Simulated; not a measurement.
# Bands of MoC

```
Mo C
1.0
     0.00000    2.18393    2.18393
     2.18393    0.00000    2.18393
     2.18393    2.18393    0.00000
Mo C
1 1
Direct
  0.00000 0.00000 0.00000
  0.50000 0.50000 0.50000
```

Atoms are numbered in the order listed.

The cell was built from the rocksalt type and relaxed in the same program, and has space group Fm-3m; it needn't be a known or the stable phase.

The calculation used DFT, PBE, all-electron LAPW, scalar-relativistic.

Sampling and basis: a Γ-centred 16×16×16 k mesh, Fermi–Dirac smearing of 0.08 eV, basis error target 0.25 meV/atom, no spin polarisation.

Points in fractions of the reciprocal vectors of this cell: Γ (0, 0, 0), X (0.5, 0, 0.5), U (0.625, 0.25, 0.625), K (0.375, 0.375, 0.75), L (0.5, 0.5, 0.5), W (0.5, 0.25, 0.75). The path joins them by straight lines in the order Γ–X–U–K–Γ–L–W–X; legs that retrace an earlier one aren't tabulated. Energies are in eV from the Fermi level.

Question: Is there a gap?

Answer: none: bands cross the Fermi level, a metal.

Question: List the levels between -20 and 10 eV at the symmetry points.

Answer: 
Γ: -14.36, -2.50 (×3), -1.03 (×2), -0.56 (×3), 8.03
X: -12.83, -5.18, -4.74, -1.86 (×2), 0.47, 1.66 (×2), 5.21, 9.72
U: -12.11, -6.07, -5.15, -4.38, -1.14, 1.01, 2.14, 4.41, 4.64
K: -12.11, -6.07, -5.15, -4.38, -1.14, 1.01, 2.14, 4.41, 4.64
L: -10.51, -8.48, -6.06 (×2), 0.69 (×2), 2.43, 5.75, 7.98 (×2)
W: -12.02, -5.49, -5.33 (×2), 0.62 (×2), 1.66, 3.96, 4.14

Cost: the run behind this (2 atoms in its input) took 43 s on one thread (processor not recorded). The program was a development build.
